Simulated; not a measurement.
The elements of this relaxed trial crystal are hidden behind letters.

```
lattice vectors (Å)
   8.0542    0.0000    0.0000
  -4.0271    6.9752    0.0000
   0.0000    0.0000    6.6457
fractional positions
X 0.3333 0.6667 0.5000
X 0.6667 0.3333 0.0000
Z 0.6617 0.8308 0.3770
Z 0.1692 0.3383 0.3770
Z 0.1692 0.8308 0.3770
Z 0.6667 0.3333 0.3676
Z 0.8326 0.6652 0.5005
Z 0.8326 0.1674 0.5005
Z 0.3348 0.1674 0.5005
Z 0.3333 0.6667 0.8676
Z 0.6652 0.8326 0.0005
Z 0.1674 0.3348 0.0005
Z 0.1674 0.8326 0.0005
Z 0.8308 0.6617 0.8770
Z 0.8308 0.1692 0.8770
Z 0.3383 0.1692 0.8770
```

These are results of DFT PBE, scalar-relativistic, plane waves, PAW, not measurements. Cutoff 420 eV, Γ-centred 6×6×6 mesh (16-atom cell), Gaussian smearing of 0.10 eV, no spin polarisation.

| Item | Value |
| --- | --- |
| Space group | P6_3mc (No. 186) |
| Conventional cell | a = 8.054 Å, c = 6.646 Å |
| Volume per atom | 23.33 Å³ |
| Density | 4.77 g/cm³ |
| Energy over the elements | +0.02 eV/atom |
| Gap on the 6×6×6 mesh of the 16-atom cell | 0 eV (the bands meet within 0.015 eV) |

Energies are uncorrected and count from the elements' standard states at the same level.

Q: X is a p-block element of period 3 and Z is a p-block element of period 4. Which elements are they?

A: X = Si, Z = Ge, so the formula is SiGe7. Density times volume gives a mean mass of 4.77 × 23.33/1.6605 = 67.0 u per atom, and this set has 67.1 u. Si is surrounded by 4 Ge at 2.43–2.44 Å; around Ge on a site of symmetry m lie 1 Si at 2.43 Å and 3 Ge at 2.49–2.50 Å; Ge on a site of symmetry 3m has 1 Si at 2.44 Å and 3 Ge at 2.48 Å; 1 more site not described. Other sets within the hints have nearly the same mass, so mass alone doesn't settle it; this one was computed.

The zero gap may come from the functional, which often closes small gaps. A structure relaxed within its symmetry needn't be a true minimum. Another cell of the same search, in P-4m2, lies 15 meV/atom lower, so this cell isn't the stable form at this level.

Run times: 3 of the runs behind this (PBE cell relaxation; inputs of 8 to 16 atoms) took 80 s to 8 min of wall time each, on one thread of Intel Xeon Platinum 8259CL (Skylake/Cascade Lake). Launch command: `dft run input.yaml --threads 1 --pin off --max-ram 2560MiB --backend cpu --events-out ev --progress --plain --runs-dir out`. The hosts were shared with other jobs. The program was a development build.
